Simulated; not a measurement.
# SrTl (110): what the settings of a slab run do

Aim: change the settings of a slab run of SrTl (110), some on purpose to poor values, and see what happens to convergence, surface energy and work function.

Computed with an electronic-structure code (DFT PBEsol, scalar-relativistic, plane waves, PAW, unless a step's input says otherwise).

2 further runs of the same task are left out: 1 that didn't finish, 1 set aside as unsound or not needed.

## (1) The structure to begin with

The structure is orthorhombic, space group Pmma (No. 51). The conventional cell has a = 5.687 Å, b = 4.021 Å, c = 23.531 Å, α = 90.00°, β = 90.00°, γ = 90.00°. Around Sr (site symmetry mm2) lie 6 Tl at 3.48 Å. Around Tl (site symmetry mm2) lie 6 Sr at 3.48 Å. Sr (site symmetry mm2) is surrounded by 8 Tl at 3.48 Å. Tl (site symmetry mm2) is surrounded by 8 Sr at 3.48 Å.

Structure file:

```cif
data_structure
_symmetry_space_group_name_H-M 'P 1'
_symmetry_Int_Tables_number 1
_cell_length_a 4.0214
_cell_length_b 5.6872
_cell_length_c 23.5307
_cell_angle_alpha 90.000
_cell_angle_beta 90.000
_cell_angle_gamma 90.000
_cell_volume 538.16
loop_
_atom_site_label
_atom_site_type_symbol
_atom_site_fract_x
_atom_site_fract_y
_atom_site_fract_z
_atom_site_occupancy
Sr1 Sr 0.00000 0.50000 0.31873 1
Tl1 Tl 0.50000 0.00000 0.31873 1
Sr2 Sr 0.00000 0.00000 0.43958 1
Tl2 Tl 0.50000 0.50000 0.43958 1
Sr3 Sr 0.00000 0.50000 0.56042 1
Tl3 Tl 0.50000 0.00000 0.56042 1
Sr4 Sr 0.00000 0.00000 0.68127 1
Tl4 Tl 0.50000 0.50000 0.68127 1
```

It is a (110) slab, 8.5 Å thick as cut, with 15 Å of vacuum; its outer planes are SrTl (top) and SrTl (bottom), with the atoms at the bulk's places. The base run, made before with the input below, converged in 8 cycles: energy -59153.6607 eV, largest force 0.235 eV/Å, work function 3.22 eV.

Contents of input.yaml:

```yaml
crystal:
  lattice:
    - [4.0214326566, 0.0, 0.0]
    - [0.0, 5.6871646031, 0.0]
    - [0.0, 0.0, 23.5307469047]
  atoms:
    - { symbol: Sr, position: [0.0, 0.5, 0.3187319141] }
    - { symbol: Tl, position: [0.5, 0.0, 0.3187319141] }
    - { symbol: Sr, position: [0.0, 0.0, 0.4395773047] }
    - { symbol: Tl, position: [0.5, 0.5, 0.4395773047] }
    - { symbol: Sr, position: [0.0, 0.5, 0.5604226953] }
    - { symbol: Tl, position: [0.5, 0.0, 0.5604226953] }
    - { symbol: Sr, position: [0.0, 0.0, 0.6812680859] }
    - { symbol: Tl, position: [0.5, 0.5, 0.6812680859] }
basis:
  ecutwfc: 420
kpoints:
  mp_grid: { grid: [9, 6, 1] }
hamiltonian:
  xc: pbesol
scf:
  occupations: { method: gaussian, width: 0.1 }
output:
  forces: true
  eigenvalues: true
  write_density: true
  write_potential: true
  elf: true
  volumetric_format: npy
efield:
  axis: 3
  dipole_correction: true
  ramp_width: 0.04
```

## (2) Changed: the slab 1 repeat of the bulk cell thinner

The cell repeats along c, and a dipole correction in the vacuum removes the field between the copies.

Contents of input.yaml:

```yaml
crystal:
  lattice:
    - [4.0214326566, 0.0, 0.0]
    - [0.0, 5.6871646031, 0.0]
    - [0.0, 0.0, 20.6871646031]
  atoms:
    - { symbol: Sr, position: [0.0, 0.5, 0.3625436421] }
    - { symbol: Tl, position: [0.5, 0.0, 0.3625436421] }
    - { symbol: Sr, position: [0.0, 0.0, 0.5] }
    - { symbol: Tl, position: [0.5, 0.5, 0.5] }
    - { symbol: Sr, position: [0.0, 0.5, 0.6374563579] }
    - { symbol: Tl, position: [0.5, 0.0, 0.6374563579] }
basis:
  ecutwfc: 420
kpoints:
  mp_grid: { grid: [9, 6, 1] }
hamiltonian:
  xc: pbesol
scf:
  occupations: { method: gaussian, width: 0.1 }
output:
  forces: true
  stress: true
  eigenvalues: true
  write_density: true
  write_potential: true
  elf: true
  volumetric_format: npy
efield:
  axis: 3
  dipole_correction: true
  ramp_width: 0.04
```

On the command line:

```bash
$ dft run input.yaml --threads 2 --pin off --max-ram 5632MiB --backend cpu --events-out ev --progress --plain --runs-dir out
```

The program printed (excerpt; [...] marks lines left out):

```text
Warning: RAYON_NUM_THREADS=2 ignored (pool sized by the plan → 2); use --threads N
[...]
Pseudopotentials: kind: paw
Pseudopotential: Sr, paw, valence charge 10, recommended cutoff 420 eV (normal), Sr.paw
Pseudopotential: Tl, paw, valence charge 13, recommended cutoff 420 eV (normal), Tl.paw
Functional definition: PBEsol
[...]
Crystal: 6 atoms, lattice volume = 473.127 Å³
Basis set: ecut = 420 eV, 9275 PW (Γ), exchange–correlation on 54×80×288 points (8 copies of the dense FFT grid, shifted against one another)
Bands: 42, of which v1, the nominal top of the filled ones, is band 35 counted from 1 (34 counted from 0)
Symmetry: 4 space group operations
k-points: 20 of 54
[...]
SCF iter   1: F=—  HF=-44364.848896 eV  |F-HF|=—  |Δ(HF+E_count)|=         —  Δρ=1.79e-3  dr2=4.52e-2  ethr=1.77e-3  p=-0.000 e·Å  D=-2.44e-14 V/Å  ΔV_dip=0.00 eV  dr2_dipole=1.29e-10  V_vac-E_F(+/−)=3.27/3.27 eV  ⟨swp⟩=12.7  Hψ=5018  notcnv=0
[...]
SCF iter   7: F=-44364.848195 eV  HF=-44364.848195 eV  |F-HF|=2.75e-9  |Δ(HF+E_count)|=   6.13e-9  Δρ=1.85e-6  dr2=2.48e-8  ethr=1.45e-10  p=-0.000 e·Å  D=-7.85e-8 V/Å  ΔV_dip=0.00 eV  dr2_dipole=3.74e-13  V_vac-E_F(+/−)=3.32/3.32 eV  ⟨swp⟩=19.9  Hψ=8103  notcnv=0
[...]
WARN: The output density's exchange-correlation potential varies sharply where the density is thin. Do not read a vacuum level from v_tot or v_xc, or from such a field of the output density. On a cell that repeats whose density bears no net charge and no dipole along the vacuum's axis use [...]
SCF converged after 7 iterations
Free energy (F): -44364.848195 eV
[...]
E sigma→0 (E₀):  -44364.834736 eV
Entropy (-TS):   -0.026917 eV (-4.486 meV/atom)
Fermi energy:    1.843609 eV
Dipole field:    D = 0.000000 V/Å  (p = 0.000001 e·Å, saw-weighted, corrected)
Work function:   Φ+ = 3.3186 eV   Φ− = 3.3186 eV
Levels:          The Fermi level and band energies are counted from a zero that moves with the ramp; work functions are not
[...]
--- Forces (eV/Å), atoms counted from 1 ---
  atom   1  Sr     0.00000000     0.00000000    -0.04671480
  atom   2  Tl     0.00000000     0.00000000     0.08304403
  atom   3  Sr     0.00000000     0.00000000    -0.00000011
  atom   4  Tl     0.00000000     0.00000000    -0.00000021
  atom   5  Sr     0.00000000     0.00000000     0.04671509
  atom   6  Tl     0.00000000     0.00000000    -0.08304408
[...]
--- Stress (GPa, compression-positive) ---
       -0.258322       0.000000       0.000000
        0.000000      -0.890759       0.000000
        0.000000       0.000000      -0.069861
  P = ⅓ Tr σ = -0.4063 GPa (-4.063 kbar)
--- Band table (eV; the first three rows and the last of 20) ---
[...]
```

Run time: 12 s. Hardware: 2 threads of Intel Xeon 6975P-C (Granite Rapids), shared host; peak memory 0.79 GiB.

This gives work function 3.32 eV.

## (3) A run with other settings

Changes to input.yaml since step 2:

```diff
@@ -15,3 +15,3 @@
 kpoints:
-  mp_grid: { grid: [9, 6, 1] }
+  mp_grid: { grid: [1, 1, 1] }
 hamiltonian:
@@ -20,10 +20,7 @@
   occupations: { method: gaussian, width: 0.1 }
+  max_iter: 75
 output:
   forces: true
+  eigenvalues: true
   stress: true
-  eigenvalues: true
-  write_density: true
-  write_potential: true
-  elf: true
-  volumetric_format: npy
 efield:
```

On the command line:

```bash
$ dft run input.yaml --threads 2 --pin off --max-ram 5632MiB --backend cpu --events-out ev --progress --plain --runs-dir out
```

The program printed (excerpt; [...] marks lines left out):

```text
Warning: RAYON_NUM_THREADS=2 ignored (pool sized by the plan → 2); use --threads N
[...]
[... 4 set-up lines as earlier in the session ...]
[...]
Crystal: 6 atoms, lattice volume = 473.127 Å³
Basis set: ecut = 420 eV, 9275 PW (Γ), exchange–correlation on 54×80×288 points (8 copies of the dense FFT grid, shifted against one another)
Bands: 42, of which v1, the nominal top of the filled ones, is band 35 counted from 1 (34 counted from 0)
[... 1 set-up line as earlier in the session ...]
k-points: 1
[...]
SCF iter   1: F=—  HF=-44363.795370 eV  |F-HF|=—  |Δ(HF+E_count)|=         —  Δρ=1.20e-2  dr2=3.59e0  ethr=1.77e-3  p=-0.000 e·Å  D=-2.44e-14 V/Å  ΔV_dip=0.00 eV  dr2_dipole=3.43e-7  V_vac-E_F(+/−)=3.11/3.11 eV  ⟨swp⟩=11.0  Hψ=226  notcnv=0
[...]
SCF converged after 13 iterations
Free energy (F): -44363.102283 eV
[...]
E sigma→0 (E₀):  -44363.069826 eV
Entropy (-TS):   -0.064912 eV (-10.819 meV/atom)
Fermi energy:    1.441027 eV
Dipole field:    D = -0.000007 V/Å  (p = -0.000017 e·Å, saw-weighted, corrected)
Work function:   Φ+ = 4.3103 eV   Φ− = 4.3101 eV
Levels:          The Fermi level and band energies are counted from a zero that moves with the ramp; work functions are not
[...]
--- Forces (eV/Å), atoms counted from 1 ---
  atom   1  Sr     0.00000000     0.00000000    -1.33747227
  atom   2  Tl     0.00000000     0.00000000     0.87184956
  atom   3  Sr     0.00000000     0.00000000    -0.00000021
  atom   4  Tl     0.00000000     0.00000000    -0.00000029
  atom   5  Sr     0.00000000     0.00000000     1.33747342
  atom   6  Tl     0.00000000     0.00000000    -0.87185046
[...]
--- Stress (GPa, compression-positive) ---
       -8.811508       0.000000       0.000000
        0.000000       7.670095       0.000000
        0.000000       0.000000       0.896573
  P = ⅓ Tr σ = -0.0816 GPa (-0.816 kbar)
--- Band table (eV) ---
[...]
```

Wall time 1.3 s (2 threads of Intel Xeon 6975P-C (Granite Rapids), shared host); peak memory 0.49 GiB.

## (4) Checking the result

The run converged and reported no error. That alone doesn't make the input a sound one.

In the input, kpoints.mp_grid.grid is [1, 1, 1]. Band dispersion is ignored when only one k-point is used.

To undo it: set kpoints.mp_grid.grid to [9, 6, 1].

| run | ending | energy change | gap (eV) | force (eV/Å) | cycles | time |
| --- | --- | --- | --- | --- | --- | --- |
| step 2 | converged | 0 | 0.00 | 0.08 | 7 | 12 s |
| altered | converged | +291.0 meV/atom | 0.00 | 1.34 | 13 | 1.3 s |

Changing the k-point mesh moves the energy by +291.0 meV/atom, and the largest force goes from 0.08 to 1.34 eV/Å. The energy is not variational in the mesh, so the sign tells nothing.

## (5) Setting: the slab 2 repeats of the bulk cell thicker

Contents of input.yaml:

```yaml
crystal:
  lattice:
    - [4.0214326566, 0.0, 0.0]
    - [0.0, 5.6871646031, 0.0]
    - [0.0, 0.0, 29.2179115078]
  atoms:
    - { symbol: Sr, position: [0.0, 0.5, 0.2566918583] }
    - { symbol: Tl, position: [0.5, 0.0, 0.2566918583] }
    - { symbol: Sr, position: [0.0, 0.0, 0.354015115] }
    - { symbol: Tl, position: [0.5, 0.5, 0.354015115] }
    - { symbol: Sr, position: [0.0, 0.5, 0.4513383717] }
    - { symbol: Tl, position: [0.5, 0.0, 0.4513383717] }
    - { symbol: Sr, position: [0.0, 0.0, 0.5486616283] }
    - { symbol: Tl, position: [0.5, 0.5, 0.5486616283] }
    - { symbol: Sr, position: [0.0, 0.5, 0.645984885] }
    - { symbol: Tl, position: [0.5, 0.0, 0.645984885] }
    - { symbol: Sr, position: [0.0, 0.0, 0.7433081417] }
    - { symbol: Tl, position: [0.5, 0.5, 0.7433081417] }
basis:
  ecutwfc: 420
kpoints:
  mp_grid: { grid: [9, 6, 1] }
hamiltonian:
  xc: pbesol
scf:
  occupations: { method: gaussian, width: 0.1 }
output:
  forces: true
  stress: true
  eigenvalues: true
efield:
  axis: 3
  dipole_correction: true
  ramp_width: 0.04
```

On the command line:

```bash
$ dft run input.yaml --threads 2 --pin off --max-ram 5632MiB --backend cpu --events-out ev --progress --plain --runs-dir out
```

The program printed (excerpt; [...] marks lines left out):

```text
Warning: RAYON_NUM_THREADS=2 ignored (pool sized by the plan → 2); use --threads N
[...]
[... 4 set-up lines as earlier in the session ...]
[...]
Crystal: 12 atoms, lattice volume = 668.230 Å³
Basis set: ecut = 420 eV, 13099 PW (Γ), exchange–correlation on 54×80×400 points (8 copies of the dense FFT grid, shifted against one another)
Bands: 83, of which v1, the nominal top of the filled ones, is band 69 counted from 1 (68 counted from 0)
[... 1 set-up line as earlier in the session ...]
k-points: 20 of 54
[...]
Fermi energy:    3.981165 eV
Dipole field:    D = 0.000001 V/Å  (p = 0.000003 e·Å, saw-weighted, corrected)
Work function:   Φ+ = 3.2311 eV   Φ− = 3.2311 eV
Levels:          The Fermi level and band energies are counted from a zero that moves with the ramp; work functions are not
[...]
--- Forces (eV/Å), atoms counted from 1 ---
  atom   1  Sr     0.00000000     0.00000000    -0.03601477
  atom   2  Tl     0.00000000     0.00000000     0.13218428
  atom   3  Sr     0.00000000     0.00000000     0.04178482
  atom   4  Tl     0.00000000     0.00000000    -0.19124110
  atom   5  Sr     0.00000000     0.00000000    -0.02197025
  atom   6  Tl     0.00000000     0.00000000     0.08864748
  atom   7  Sr     0.00000000     0.00000000     0.02197028
  atom   8  Tl     0.00000000     0.00000000    -0.08864742
[...]
--- Stress (GPa, compression-positive) ---
       -0.030846       0.000000       0.000000
        0.000000      -0.540693       0.000000
        0.000000       0.000000      -0.067758
  P = ⅓ Tr σ = -0.2131 GPa (-2.131 kbar)
--- Band table (eV; the first three rows and the last of 20) ---
[...]
```

Run time: 31 s. Hardware: 2 threads of Intel Xeon 6975P-C (Granite Rapids), shared host; peak memory 1.4 GiB.

Read from this run: work function 3.23 eV.

## (6) Changing settings: ecutrho_ratio 8

Changes to input.yaml since step 5:

```diff
@@ -20,2 +20,3 @@
   ecutwfc: 420
+  ecutrho_ratio: 8
 kpoints:
@@ -28,4 +29,4 @@
   forces: true
+  eigenvalues: true
   stress: true
-  eigenvalues: true
 efield:
```

On the command line:

```bash
$ dft run input.yaml --threads 2 --pin off --max-ram 5632MiB --backend cpu --events-out ev --progress --plain --runs-dir out
```

The program printed (excerpt; [...] marks lines left out):

```text
Warning: RAYON_NUM_THREADS=2 ignored (pool sized by the plan → 2); use --threads N
[...]
[... 4 set-up lines as earlier in the session ...]
[...]
Crystal: 12 atoms, lattice volume = 668.230 Å³
Basis set: ecut = 420 eV, 13099 PW (Γ), exchange–correlation on 80×108×576 points (8 copies of the dense FFT grid, shifted against one another)
Bands: 83, of which v1, the nominal top of the filled ones, is band 69 counted from 1 (68 counted from 0)
[... 1 set-up line as earlier in the session ...]
k-points: 20 of 54
[...]
Fermi energy:    3.981163 eV
Dipole field:    D = -0.000001 V/Å  (p = -0.000005 e·Å, saw-weighted, corrected)
Work function:   Φ+ = 3.2312 eV   Φ− = 3.2311 eV
Levels:          The Fermi level and band energies are counted from a zero that moves with the ramp; work functions are not
[...]
--- Forces (eV/Å), atoms counted from 1 ---
  atom   1  Sr     0.00000000     0.00000000    -0.03601280
  atom   2  Tl     0.00000000     0.00000000     0.13218485
  atom   3  Sr     0.00000000     0.00000000     0.04178400
  atom   4  Tl     0.00000000     0.00000000    -0.19124095
  atom   5  Sr     0.00000000     0.00000000    -0.02196951
  atom   6  Tl     0.00000000     0.00000000     0.08864772
  atom   7  Sr     0.00000000     0.00000000     0.02196977
  atom   8  Tl     0.00000000     0.00000000    -0.08864764
[...]
--- Stress (GPa, compression-positive) ---
       -0.030847       0.000000       0.000000
        0.000000      -0.540694       0.000000
        0.000000       0.000000      -0.067758
  P = ⅓ Tr σ = -0.2131 GPa (-2.131 kbar)
--- Band table (eV; the first three rows and the last of 20) ---
[...]
```

It took 32 s on 2 threads of Intel Xeon 6975P-C (Granite Rapids), shared host; peak memory 1.7 GiB.

| run | ending | energy change | gap (eV) | force (eV/Å) | cycles | time |
| --- | --- | --- | --- | --- | --- | --- |
| step 5 | converged | 0 | 0.00 | 0.19 | 9 | 31 s |
| variant | converged | 0.0 meV/atom | 0.00 | 0.19 | 9 | 32 s |

Changing the numerical grids hardly moves the energy: 0.0 meV/atom.

## (7) Try: the slab 2 repeats of the bulk cell thinner

Contents of input.yaml:

```yaml
crystal:
  lattice:
    - [4.0214326566, 0.0, 0.0]
    - [0.0, 5.6871646031, 0.0]
    - [0.0, 0.0, 17.8435823016]
  atoms:
    - { symbol: Sr, position: [0.0, 0.5, 0.4203191867] }
    - { symbol: Tl, position: [0.5, 0.0, 0.4203191867] }
    - { symbol: Sr, position: [0.0, 0.0, 0.5796808133] }
    - { symbol: Tl, position: [0.5, 0.5, 0.5796808133] }
basis:
  ecutwfc: 420
kpoints:
  mp_grid: { grid: [9, 6, 1] }
hamiltonian:
  xc: pbesol
scf:
  occupations: { method: gaussian, width: 0.1 }
output:
  forces: true
  stress: true
  eigenvalues: true
efield:
  axis: 3
  dipole_correction: true
  ramp_width: 0.04
```

On the command line:

```bash
$ dft run input.yaml --threads 2 --pin off --max-ram 5632MiB --backend cpu --events-out ev --progress --plain --runs-dir out
```

The program printed (excerpt; [...] marks lines left out):

```text
[...]
SCF converged after 7 iterations
Free energy (F): -29576.002342 eV
[...]
E sigma→0 (E₀):  -29575.995703 eV
Entropy (-TS):   -0.013278 eV (-3.319 meV/atom)
Fermi energy:    0.830802 eV
Dipole field:    D = -0.000002 V/Å  (p = -0.000004 e·Å, saw-weighted, corrected)
Work function:   Φ+ = 3.1219 eV   Φ− = 3.1219 eV
Levels:          The Fermi level and band energies are counted from a zero that moves with the ramp; work functions are not
[...]
--- Forces (eV/Å), atoms counted from 1 ---
  atom   1  Sr     0.00000000     0.00000000    -0.02242235
  atom   2  Tl     0.00000000     0.00000000     0.29008880
  atom   3  Sr     0.00000000     0.00000000     0.02242365
  atom   4  Tl     0.00000000     0.00000000    -0.29008847
[...]
--- Stress (GPa, compression-positive) ---
        0.113866       0.000000       0.000000
        0.000000      -0.954096       0.000000
        0.000000       0.000000      -0.299080
  P = ⅓ Tr σ = -0.3798 GPa (-3.798 kbar)
--- Band table (eV; the first three rows and the last of 20) ---
[...]
```

It took 4.5 s on 2 threads of Intel Xeon 6975P-C (Granite Rapids), shared host; peak memory 0.64 GiB.

This gives work function 3.12 eV.

## (8) Changed: mp_grid.grid [14, 9, 1]

Changes to input.yaml since step 7:

```diff
@@ -13,3 +13,3 @@
 kpoints:
-  mp_grid: { grid: [9, 6, 1] }
+  mp_grid: { grid: [14, 9, 1] }
 hamiltonian:
@@ -20,4 +20,4 @@
   forces: true
+  eigenvalues: true
   stress: true
-  eigenvalues: true
 efield:
```

On the command line:

```bash
$ dft run input.yaml --threads 2 --pin off --max-ram 5632MiB --backend cpu --events-out ev --progress --plain --runs-dir out
```

The program printed (excerpt; [...] marks lines left out):

```text
Warning: RAYON_NUM_THREADS=2 ignored (pool sized by the plan → 2); use --threads N
[...]
[... 4 set-up lines as earlier in the session ...]
[...]
Crystal: 4 atoms, lattice volume = 408.093 Å³
Basis set: ecut = 420 eV, 8005 PW (Γ), exchange–correlation on 54×80×240 points (8 copies of the dense FFT grid, shifted against one another)
Bands: 28, of which v1, the nominal top of the filled ones, is band 23 counted from 1 (22 counted from 0)
[... 1 set-up line as earlier in the session ...]
k-points: 40 of 126
[...]
SCF iter   1: F=—  HF=-29576.001068 eV  |F-HF|=—  |Δ(HF+E_count)|=         —  Δρ=1.65e-3  dr2=1.95e-2  ethr=1.77e-3  p=0.000 e·Å  D=3.60e-14 V/Å  ΔV_dip=-0.00 eV  dr2_dipole=4.17e-9  V_vac-E_F(+/−)=3.20/3.20 eV  ⟨swp⟩=10.4  Hψ=7102  notcnv=0
[...]
SCF converged after 7 iterations
Free energy (F): -29576.002245 eV
[...]
E sigma→0 (E₀):  -29575.995416 eV
Entropy (-TS):   -0.013657 eV (-3.414 meV/atom)
Fermi energy:    0.886652 eV
Dipole field:    D = 0.000000 V/Å  (p = 0.000001 e·Å, saw-weighted, corrected)
Work function:   Φ+ = 3.0884 eV   Φ− = 3.0884 eV
Levels:          The Fermi level and band energies are counted from a zero that moves with the ramp; work functions are not
[...]
--- Forces (eV/Å), atoms counted from 1 ---
  atom   1  Sr     0.00000000     0.00000000    -0.07465846
  atom   2  Tl     0.00000000     0.00000000     0.28520709
  atom   3  Sr     0.00000000     0.00000000     0.07465787
  atom   4  Tl     0.00000000     0.00000000    -0.28520711
[...]
--- Stress (GPa, compression-positive) ---
        0.100805       0.000000       0.000000
        0.000000      -0.983739       0.000000
        0.000000       0.000000      -0.235230
  P = ⅓ Tr σ = -0.3727 GPa (-3.727 kbar)
--- Band table (eV; the first three rows and the last of 40) ---
[...]
```

It took 8.9 s on 2 threads of Intel Xeon 6975P-C (Granite Rapids), shared host; peak memory 0.78 GiB.

| run | ending | energy change | gap (eV) | force (eV/Å) | cycles | time |
| --- | --- | --- | --- | --- | --- | --- |
| step 7 | converged | 0 | 0.00 | 0.29 | 7 | 4.5 s |
| variant | converged | 0.0 meV/atom | 0.00 | 0.29 | 7 | 8.9 s |

Changing the k-point mesh leaves the energy as it was (0.0 meV/atom). Cost: 8.9 s against 4.5 s.

(Continued in part 2 of 2.)
